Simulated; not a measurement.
Here is an unrelaxed guess for Sn4Se3S.

```cif
data_structure
_symmetry_space_group_name_H-M 'Pm-3m'
_symmetry_Int_Tables_number 221
_cell_length_a 6.0429
_cell_length_b 6.0429
_cell_length_c 6.0429
_cell_angle_alpha 90.000
_cell_angle_beta 90.000
_cell_angle_gamma 90.000
_cell_volume 220.66
loop_
_atom_site_label
_atom_site_type_symbol
_atom_site_symmetry_multiplicity
_atom_site_Wyckoff_symbol
_atom_site_fract_x
_atom_site_fract_y
_atom_site_fract_z
_atom_site_occupancy
Sn1 Sn 3 c 0.50000 0.50000 0.00000 1
Sn2 Sn 1 a 0.00000 0.00000 0.00000 1
Se1 Se 3 d 0.00000 0.00000 0.50000 1
S1 S 1 b 0.50000 0.50000 0.50000 1
```

Computed with DFT PBE, scalar-relativistic, plane waves, PAW. Plane waves to 420 eV, a k mesh through Γ of 4×4×4 on the computed 8-atom cell and Gaussian smearing (0.10 eV); no spin polarisation.

The zero of energy is the elements' standard structures at the same level; no fitted shifts are applied. The references include grey tin.

Question: How far from equilibrium is it?

Answer: The pressure is -0.9 GPa (near zero), the largest force is 0.00 eV/Å (symmetry fixes the atoms), and the energy is −0.41 eV/atom against the elements. The shortest distance is 3.02 Å.

Question: Is it a good guess?

Answer: A good one: relaxing gains under 0.03 eV/atom in 4 ionic steps and ends at −0.418 eV/atom on the finer mesh. The symmetry stays Pm-3m (No. 221). The volume per atom shrinks by 1.5 %, from 27.6 to 27.2 Å³. The shortest distance goes from 3.02 Å (Sn–S and Sn–Se) to 3.01 Å (Sn–S and Sn–Se). Conventional cell: a = 6.013 Å. Sn on a site of symmetry 4/mmm is surrounded by 2 S at 3.01 Å and 4 Se at 3.01 Å; Se is surrounded by 6 Sn at 3.01 Å; around S lie 6 Sn at 3.01 Å; 1 more site not described.

The last run used a 6×6×6 mesh for its 8-atom cell and Gaussian smearing of 0.02 eV. The reference forms of S and Se are held partly by dispersion forces, which this level lacks. The relaxation can't lower the symmetry of the start, and the grade says only how near the guess is to its own end. Symmetry constrained the relaxation, so the result can be a saddle point.

Wall times with 8 atoms in the input, where recorded: PBE single point, 19 s; PBE cell relaxation, 3 min. They ran on one thread of Arm Neoverse N1. Launch command: `dft run input.yaml --threads 1 --pin off --max-ram 2560MiB --backend cpu --events-out ev --progress --plain --runs-dir out`. This isn't a like-for-like benchmark. The hosts were shared, so the times are rough. The program was a development build.
